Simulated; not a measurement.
# ThTe (CsCl type): equation of state and elastic constants

Aim: the bulk modulus of ThTe (CsCl type) from energies at several volumes around the relaxed one, then the elastic tensor.

Computed with an electronic-structure code (DFT r²SCAN, scalar-relativistic, plane waves, PAW, unless a step's input says otherwise).

**1. Starting point**

Symmetry: Pm-3m, No. 221, cubic system. Conventional cell: a = 3.861 Å, b = 3.861 Å, c = 3.861 Å, α = 90.00°, β = 90.00°, γ = 90.00°. Th (site symmetry m-3m) is surrounded by 8 Te at 3.34 Å. Te (site symmetry m-3m) is surrounded by 8 Th at 3.34 Å.

As a file:

```
Th Te
1.0
     3.86144    0.00000    0.00000
     0.00000    3.86144    0.00000
     0.00000    0.00000    3.86144
Th Te
1 1
Cartesian
  0.0000 0.0000 0.0000
  1.9307 1.9307 1.9307
```

This cell comes from an earlier session at r²SCAN: 28.788 Å³/atom at 0.00 GPa, on a 10×10×10 mesh.

Volume factors to run: 0.980, 1.020, 0.960, 1.040, 1.070.

**2. Volume × 0.980**

Input file input.yaml:

```yaml
crystal:
  lattice:
    - [3.8355233632, 0.0, 0.0]
    - [0.0, 3.8355233632, 0.0]
    - [0.0, 0.0, 3.8355233632]
  atoms:
    - { symbol: Th, position: [0.0, 0.0, 0.0] }
    - { symbol: Te, position: [0.5, 0.5, 0.5] }
basis:
  ecutwfc: 500
  ecutrho_ratio: 4
kpoints:
  mp_grid: { grid: [10, 10, 10] }
hamiltonian:
  xc: r2scan
scf:
  occupations: { method: gaussian, width: 0.05 }
output:
  forces: true
  stress: true
  eigenvalues: true
```

What it wrote (excerpt; [...] marks lines left out):

```text
Warning: RAYON_NUM_THREADS=2 ignored (pool sized by the plan → 2); use --threads N
[...]
Pseudopotentials: kind: paw
Pseudopotential: Th, paw, valence charge 12, recommended cutoff 500 eV (meta_gga), Th.paw
Pseudopotential: Te, paw, valence charge 16, recommended cutoff 500 eV (meta_gga), Te.paw
Functional definition: r2SCAN
[...]
Crystal: 2 atoms, lattice volume = 56.425 Å³
Basis set: ecut = 500 eV, 1365 PW (Γ), exchange–correlation on 120×120×120 points (64 copies of the dense FFT grid, shifted against one another)
Bands: 18, of which v1, the nominal top of the filled ones, is band 14 counted from 1 (13 counted from 0)
Symmetry: 48 space group operations
Space group: Pm-3m (ITA 221), of the structure as read, at distance tolerance 3.8e-5 Å
k-points: 56 of 1000
[...]
SCF iter   1: F=—  HF=-20241.786862 eV  |F-HF|=—  |Δ(HF+E_count)|=         —  Δρ=1.04e-2  dr2=8.15e-2  dr2_τ=7.22e-3  ethr=1.77e-3  ⟨swp⟩=5.6  Hψ=4722  notcnv=0
[...]
SCF iter   7: F=-20241.870723 eV  HF=-20241.870723 eV  |F-HF|=8.47e-9  |Δ(HF+E_count)|=   1.85e-7  Δρ=7.59e-6  dr2=4.68e-8  dr2_τ=6.23e-10  ethr=3.57e-10  ⟨swp⟩=5.7  Hψ=5516  notcnv=0
[...]
SCF converged after 7 iterations
Free energy (F): -20241.870723 eV
[...]
E sigma→0 (E₀):  -20241.870617 eV
Entropy (-TS):   -0.000210 eV (-0.105 meV/atom)
Fermi energy:    15.715684 eV
[...]
--- Forces (eV/Å), atoms counted from 1 ---
  atom   1  Th     0.00000000     0.00000000    -0.00000000
  atom   2  Te     0.00000000     0.00000000     0.00000000
[...]
--- Stress (GPa, compression-positive) ---
        1.834089       0.000000       0.000000
        0.000000       1.834089       0.000000
        0.000000       0.000000       1.834089
  P = ⅓ Tr σ = 1.8341 GPa (18.341 kbar)
--- Band table (eV; the first three rows and the last of 56) ---
  k-point 0: bands = ["-25.6506", "-22.7957", "-22.7957", "-22.7957", "-22.7886", "-22.7886", "-2.9103", "-2.9103", "-2.9103", "1.9486", "13.4308", "13.4308", "13.4515", "13.4515", "13.4515", "17.2673", "17.2673", "17.2673"]
[...]
```

Run time: 6.5 s. Hardware: 2 threads of an x86-64 CPU, shared host; peak memory 0.52 GiB.

Read off: volume 28.213 Å³/atom, pressure 1.83 GPa, a metal on this mesh.

**3. At 1.020 of the relaxed volume**

input.yaml, as its differences from that of step 2:

```diff
@@ -2,5 +2,5 @@
   lattice:
-    - [3.8355233632, 0.0, 0.0]
-    - [0.0, 3.8355233632, 0.0]
-    - [0.0, 0.0, 3.8355233632]
+    - [3.8870130424, 0.0, 0.0]
+    - [0.0, 3.8870130424, 0.0]
+    - [0.0, 0.0, 3.8870130424]
   atoms:
```

What it wrote (excerpt; [...] marks lines left out):

```text
Warning: RAYON_NUM_THREADS=2 ignored (pool sized by the plan → 2); use --threads N
[...]
Pseudopotentials: kind: paw
Pseudopotential: Th, paw, valence charge 12, recommended cutoff 500 eV (meta_gga), Th.paw
Pseudopotential: Te, paw, valence charge 16, recommended cutoff 500 eV (meta_gga), Te.paw
Functional definition: r2SCAN
[...]
Crystal: 2 atoms, lattice volume = 58.728 Å³
Basis set: ecut = 500 eV, 1503 PW (Γ), exchange–correlation on 120×120×120 points (64 copies of the dense FFT grid, shifted against one another)
Bands: 18, of which v1, the nominal top of the filled ones, is band 14 counted from 1 (13 counted from 0)
Symmetry: 48 space group operations
Space group: Pm-3m (ITA 221), of the structure as read, at distance tolerance 3.9e-5 Å
k-points: 56 of 1000
[...]
SCF iter   1: F=—  HF=-20241.801638 eV  |F-HF|=—  |Δ(HF+E_count)|=         —  Δρ=1.06e-2  dr2=9.38e-2  dr2_τ=7.07e-3  ethr=1.77e-3  ⟨swp⟩=5.6  Hψ=4721  notcnv=0
[...]
SCF iter   7: F=-20241.871151 eV  HF=-20241.871151 eV  |F-HF|=5.11e-9  |Δ(HF+E_count)|=   2.39e-9  Δρ=3.86e-6  dr2=6.58e-9  dr2_τ=2.99e-10  ethr=3.57e-10  ⟨swp⟩=7.7  Hψ=5298  notcnv=0
[...]
SCF converged after 7 iterations
Free energy (F): -20241.871151 eV
[...]
E sigma→0 (E₀):  -20241.871079 eV
Entropy (-TS):   -0.000144 eV (-0.072 meV/atom)
Fermi energy:    15.016852 eV
[...]
--- Forces (eV/Å), atoms counted from 1 ---
  atom   1  Th    -0.00000000     0.00000000     0.00000000
  atom   2  Te     0.00000000     0.00000000    -0.00000000
[...]
--- Stress (GPa, compression-positive) ---
       -1.651103      -0.000000       0.000000
       -0.000000      -1.651103       0.000000
        0.000000       0.000000      -1.651103
  P = ⅓ Tr σ = -1.6511 GPa (-16.511 kbar)
--- Band table (eV; the first three rows and the last of 56) ---
  k-point 0: bands = ["-26.4714", "-23.4520", "-23.4520", "-23.4520", "-23.4453", "-23.4453", "-3.7211", "-3.7211", "-3.7211", "1.4424", "12.7431", "12.7431", "12.7431", "12.8591", "12.8591", "16.4922", "16.4922", "16.4922"]
[...]
```

Wall time 6.9 s (2 threads of an x86-64 CPU, shared host); peak memory 0.53 GiB.

In short: volume 29.364 Å³/atom, pressure -1.65 GPa, a metal on this mesh.

**4. Scaling the volume by 0.960**

input.yaml, as its differences from that of step 3:

```diff
@@ -2,5 +2,5 @@
   lattice:
-    - [3.8870130424, 0.0, 0.0]
-    - [0.0, 3.8870130424, 0.0]
-    - [0.0, 0.0, 3.8870130424]
+    - [3.8092518308, 0.0, 0.0]
+    - [0.0, 3.8092518308, 0.0]
+    - [0.0, 0.0, 3.8092518308]
   atoms:
```

What it wrote (excerpt; [...] marks lines left out):

```text
Warning: RAYON_NUM_THREADS=2 ignored (pool sized by the plan → 2); use --threads N
[...]
Pseudopotentials: kind: paw
Pseudopotential: Th, paw, valence charge 12, recommended cutoff 500 eV (meta_gga), Th.paw
Pseudopotential: Te, paw, valence charge 16, recommended cutoff 500 eV (meta_gga), Te.paw
Functional definition: r2SCAN
[...]
Crystal: 2 atoms, lattice volume = 55.274 Å³
Basis set: ecut = 500 eV, 1365 PW (Γ), exchange–correlation on 120×120×120 points (64 copies of the dense FFT grid, shifted against one another)
Bands: 18, of which v1, the nominal top of the filled ones, is band 14 counted from 1 (13 counted from 0)
Symmetry: 48 space group operations
Space group: Pm-3m (ITA 221), of the structure as read, at distance tolerance 3.8e-5 Å
k-points: 56 of 1000
[...]
SCF iter   1: F=—  HF=-20241.759469 eV  |F-HF|=—  |Δ(HF+E_count)|=         —  Δρ=1.03e-2  dr2=7.56e-2  dr2_τ=7.40e-3  ethr=1.77e-3  ⟨swp⟩=5.7  Hψ=4716  notcnv=0
[...]
SCF iter   7: F=-20241.850338 eV  HF=-20241.850338 eV  |F-HF|=9.45e-9  |Δ(HF+E_count)|=   2.38e-7  Δρ=7.41e-6  dr2=4.27e-8  dr2_τ=5.58e-10  ethr=3.57e-10  ⟨swp⟩=5.7  Hψ=5475  notcnv=0
[...]
SCF converged after 7 iterations
Free energy (F): -20241.850338 eV
[...]
E sigma→0 (E₀):  -20241.850209 eV
Entropy (-TS):   -0.000258 eV (-0.129 meV/atom)
Fermi energy:    16.084987 eV
[...]
--- Forces (eV/Å), atoms counted from 1 ---
  atom   1  Th    -0.00000000     0.00000000     0.00000000
  atom   2  Te     0.00000000    -0.00000000     0.00000000
[...]
--- Stress (GPa, compression-positive) ---
        3.873230       0.000000       0.000000
        0.000000       3.873230       0.000000
        0.000000       0.000000       3.873230
  P = ⅓ Tr σ = 3.8732 GPa (38.732 kbar)
--- Band table (eV; the first three rows and the last of 56) ---
  k-point 0: bands = ["-25.2191", "-22.4485", "-22.4485", "-22.4485", "-22.4413", "-22.4413", "-2.4839", "-2.4839", "-2.4839", "2.2174", "13.7323", "13.7323", "13.8289", "13.8289", "13.8289", "17.6744", "17.6744", "17.6744"]
[...]
```

Run time: 6.4 s. Hardware: 2 threads of an x86-64 CPU, shared host; peak memory 0.52 GiB.

Read off: volume 27.637 Å³/atom, pressure 3.87 GPa, a metal on this mesh.

**5. Scaling the volume by 1.040**

input.yaml, as its differences from that of step 4:

```diff
@@ -2,5 +2,5 @@
   lattice:
-    - [3.8092518308, 0.0, 0.0]
-    - [0.0, 3.8092518308, 0.0]
-    - [0.0, 0.0, 3.8092518308]
+    - [3.9122540941, 0.0, 0.0]
+    - [0.0, 3.9122540941, 0.0]
+    - [0.0, 0.0, 3.9122540941]
   atoms:
```

What it wrote (excerpt; [...] marks lines left out):

```text
Warning: RAYON_NUM_THREADS=2 ignored (pool sized by the plan → 2); use --threads N
[...]
Pseudopotentials: kind: paw
Pseudopotential: Th, paw, valence charge 12, recommended cutoff 500 eV (meta_gga), Th.paw
Pseudopotential: Te, paw, valence charge 16, recommended cutoff 500 eV (meta_gga), Te.paw
Functional definition: r2SCAN
[...]
Crystal: 2 atoms, lattice volume = 59.880 Å³
Basis set: ecut = 500 eV, 1503 PW (Γ), exchange–correlation on 120×120×120 points (64 copies of the dense FFT grid, shifted against one another)
Bands: 18, of which v1, the nominal top of the filled ones, is band 14 counted from 1 (13 counted from 0)
Symmetry: 48 space group operations
Space group: Pm-3m (ITA 221), of the structure as read, at distance tolerance 3.9e-5 Å
k-points: 56 of 1000
[...]
SCF iter   1: F=—  HF=-20241.791519 eV  |F-HF|=—  |Δ(HF+E_count)|=         —  Δρ=1.07e-2  dr2=1.00e-1  dr2_τ=7.08e-3  ethr=1.77e-3  ⟨swp⟩=5.6  Hψ=4718  notcnv=0
[...]
SCF iter   7: F=-20241.853852 eV  HF=-20241.853852 eV  |F-HF|=4.20e-9  |Δ(HF+E_count)|=   2.30e-9  Δρ=3.58e-6  dr2=5.29e-9  dr2_τ=2.61e-10  ethr=3.57e-10  ⟨swp⟩=7.9  Hψ=5363  notcnv=0
[...]
SCF converged after 7 iterations
Free energy (F): -20241.853852 eV
[...]
E sigma→0 (E₀):  -20241.853790 eV
Entropy (-TS):   -0.000125 eV (-0.062 meV/atom)
Fermi energy:    14.685636 eV
[...]
--- Forces (eV/Å), atoms counted from 1 ---
  atom   1  Th    -0.00000000     0.00000000     0.00000000
  atom   2  Te     0.00000000    -0.00000000     0.00000000
[...]
--- Stress (GPa, compression-positive) ---
       -3.134843       0.000000      -0.000000
        0.000000      -3.134843      -0.000000
        0.000000      -0.000000      -3.134843
  P = ⅓ Tr σ = -3.1348 GPa (-31.348 kbar)
--- Band table (eV; the first three rows and the last of 56) ---
  k-point 0: bands = ["-26.8618", "-23.7627", "-23.7627", "-23.7627", "-23.7561", "-23.7561", "-4.1068", "-4.1068", "-4.1068", "1.2034", "12.4102", "12.4102", "12.4102", "12.5878", "12.5878", "16.1231", "16.1231", "16.1231"]
[...]
```

Wall time 7 s (2 threads of an x86-64 CPU, shared host); peak memory 0.53 GiB.

In short: volume 29.940 Å³/atom, pressure -3.13 GPa, metallic.

**6. At 1.070 of the relaxed volume**

input.yaml, as its differences from that of step 5:

```diff
@@ -2,5 +2,5 @@
   lattice:
-    - [3.9122540941, 0.0, 0.0]
-    - [0.0, 3.9122540941, 0.0]
-    - [0.0, 0.0, 3.9122540941]
+    - [3.9495158995, 0.0, 0.0]
+    - [0.0, 3.9495158995, 0.0]
+    - [0.0, 0.0, 3.9495158995]
   atoms:
```

What it wrote (excerpt; [...] marks lines left out):

```text
Warning: RAYON_NUM_THREADS=2 ignored (pool sized by the plan → 2); use --threads N
[...]
Pseudopotentials: kind: paw
Pseudopotential: Th, paw, valence charge 12, recommended cutoff 500 eV (meta_gga), Th.paw
Pseudopotential: Te, paw, valence charge 16, recommended cutoff 500 eV (meta_gga), Te.paw
Functional definition: r2SCAN
[...]
Crystal: 2 atoms, lattice volume = 61.607 Å³
Basis set: ecut = 500 eV, 1551 PW (Γ), exchange–correlation on 120×120×120 points (64 copies of the dense FFT grid, shifted against one another)
Bands: 18, of which v1, the nominal top of the filled ones, is band 14 counted from 1 (13 counted from 0)
Symmetry: 48 space group operations
Space group: Pm-3m (ITA 221), of the structure as read, at distance tolerance 3.9e-5 Å
k-points: 56 of 1000
[...]
SCF iter   1: F=—  HF=-20241.757176 eV  |F-HF|=—  |Δ(HF+E_count)|=         —  Δρ=1.08e-2  dr2=1.09e-1  dr2_τ=7.16e-3  ethr=1.77e-3  ⟨swp⟩=5.6  Hψ=4701  notcnv=0
[...]
SCF iter   7: F=-20241.809262 eV  HF=-20241.809262 eV  |F-HF|=3.17e-9  |Δ(HF+E_count)|=   3.30e-8  Δρ=1.83e-6  dr2=3.99e-9  dr2_τ=1.18e-10  ethr=3.57e-10  ⟨swp⟩=7.7  Hψ=5355  notcnv=0
[...]
SCF converged after 7 iterations
Free energy (F): -20241.809262 eV
[...]
E sigma→0 (E₀):  -20241.809205 eV
Entropy (-TS):   -0.000115 eV (-0.057 meV/atom)
Fermi energy:    14.208601 eV
[...]
--- Forces (eV/Å), atoms counted from 1 ---
  atom   1  Th    -0.00000000    -0.00000000     0.00000000
  atom   2  Te     0.00000000    -0.00000000     0.00000000
[...]
--- Stress (GPa, compression-positive) ---
       -5.083459      -0.000000       0.000000
       -0.000000      -5.083459       0.000000
        0.000000      -0.000000      -5.083459
  P = ⅓ Tr σ = -5.0835 GPa (-50.835 kbar)
--- Band table (eV; the first three rows and the last of 56) ---
  k-point 0: bands = ["-27.4243", "-24.2083", "-24.2083", "-24.2083", "-24.2021", "-24.2021", "-4.6625", "-4.6625", "-4.6625", "0.8610", "11.9351", "11.9351", "11.9351", "12.1975", "12.1975", "15.4559", "15.5909", "15.5909"]
[...]
```

Wall time 6.9 s (2 threads of an x86-64 CPU, shared host); peak memory 0.53 GiB.

Result: volume 30.804 Å³/atom, pressure -5.08 GPa, no gap.

**7. The fit**

Energies have the smearing extrapolated to zero and count from the lowest point.

```tsv
volume (Å³/atom)	energy (meV/atom)	pressure (GPa)	gap (eV)
27.637	13.45	3.87	metal
28.213	3.24	1.83	metal
28.788	0.00	0.00	metal
29.364	3.01	-1.65	metal
29.940	11.66	-3.13	metal
30.804	33.95	-5.08	metal
```

volume (Å³/atom), energy (meV/atom) and a bar:
```
    27.64       13.4 ############
    28.21        3.2 ###
    28.79        0.0 
    29.36        3.0 ###
    29.94       11.7 ##########
    30.80       34.0 ##############################
```

**8. Elastic constants, atoms relaxed**

input.yaml, as its differences from that of step 6:

```diff
@@ -2,5 +2,5 @@
   lattice:
-    - [3.9495158995, 0.0, 0.0]
-    - [0.0, 3.9495158995, 0.0]
-    - [0.0, 0.0, 3.9495158995]
+    - [3.8614398478, 0.0, 0.0]
+    - [0.0, 3.8614398478, 0.0]
+    - [0.0, 0.0, 3.8614398478]
   atoms:
@@ -21 +21,4 @@
   eigenvalues: true
+elastic:
+  mode: relaxed_ion
+  stencil: two_point
```

What it wrote (excerpt; [...] marks lines left out):

```text
Warning: RAYON_NUM_THREADS=2 ignored (pool sized by the plan → 2); use --threads N
[...]
Pseudopotentials: kind: paw
Pseudopotential: Th, paw, valence charge 12, recommended cutoff 500 eV (meta_gga), Th.paw
Pseudopotential: Te, paw, valence charge 16, recommended cutoff 500 eV (meta_gga), Te.paw
Functional definition: r2SCAN
[...]
Crystal: 2 atoms, lattice volume = 57.577 Å³
Basis set: ecut = 500 eV, 1419 PW (Γ), exchange–correlation on 120×120×120 points (64 copies of the dense FFT grid, shifted against one another)
Bands: 18, of which v1, the nominal top of the filled ones, is band 14 counted from 1 (13 counted from 0)
Symmetry: 48 space group operations
Space group: Pm-3m (ITA 221), of the structure as read, at distance tolerance 3.9e-5 Å
k-points: 56 of 1000
[...]
  moduli (Voigt/Reuss/Hill, GPa): K = 86.96/86.96/86.96   G = 57.26/57.09/57.18   E = 140.69   ν = 0.230
  mechanically stable: yes (min eigenvalue of sym C = 54.71 GPa)
  strain η (Voigt 11):  stress-route row diagonal C_11 = 168.40 GPa, energy-path curvature d²(F+E_count+ΔE)/dδ²/Ω₀ = 168.42 GPa
         δ    σ_11 (GPa)             F (eV)   n_scf  n_hpsi   n_pw
    -2.000e-3      -0.3381      -20241.8770697       8   50423   1476   relax 0 steps, max|allowed force component| 4.93e-30 eV/Å
     2.000e-3       0.3355      -20241.8770718       6   45116   1492   relax 0 steps, max|allowed force component| 4.68e-30 eV/Å
  strain η (Voigt 23):  stress-route row diagonal C_44 = 54.71 GPa, energy-path curvature d²(F+E_count+ΔE)/dδ²/Ω₀ = 54.71 GPa
         δ    σ_23 (GPa)             F (eV)   n_scf  n_hpsi   n_pw
    -2.000e-3      -0.1094      -20241.8771529      10   89279   1488   relax 0 steps, max|allowed force component| 3.35e-30 eV/Å
     2.000e-3       0.1094      -20241.8771529       6   63144   1488   relax 0 steps, max|allowed force component| 1.97e-31 eV/Å
```

Wall time 74 s (2 threads of an x86-64 CPU, shared host); peak memory 0.7 GiB.

This gives: volume 28.788 Å³/atom, pressure 0.00 GPa, metallic.

C in GPa, rows and columns xx, yy, zz, yz, xz, xy:

```
168.4  46.2  46.2   0.0   0.0   0.0
 46.2 168.4  46.2   0.0   0.0   0.0
 46.2  46.2 168.4   0.0   0.0   0.0
  0.0   0.0   0.0  54.7   0.0   0.0
  0.0   0.0   0.0   0.0  54.7   0.0
  0.0   0.0   0.0   0.0   0.0  54.7
```

```tsv
modulus (GPa)	Voigt	Reuss	Hill
bulk	86.9	86.9	86.9
shear	57.3	57.1	57.2
```

Young's modulus along Cartesian directions: [100] 149, [010] 149, [001] 149, [110] 139, [101] 139, [011] 139, [111] 136 GPa.

**9. Results**

| quantity | value |
| --- | --- |
| V0 | 28.789 Å³/atom |
| B0 | 87 GPa |
| B0′ | 4.3 |
| scatter of the fit | 0.001 meV/atom |
| C11, C12, C44 | 168, 46, 55 GPa |
| K, G, E (Hill) | 87, 57, 141 GPa |
| Poisson's ratio | 0.23 |

**Reading.** The fitted minimum lies at 28.79 Å³/atom, and the bulk modulus is 87 GPa. One per cent of compression takes about 0.87 GPa. All eigenvalues of the tensor are positive, so the cell is mechanically stable. K/G = 1.52 lies under Pugh's 1.75, an empirical mark of brittle behaviour drawn from metals, and the universal anisotropy index of 0.01 is close to the isotropic zero. The bulk moduli from the tensor and from the fit agree within 1 %. These are values at 0 K without zero-point motion. Spin–orbit coupling is left out, though the cell holds Th; in elements this heavy it can shift levels and gaps by tenths of an eV.
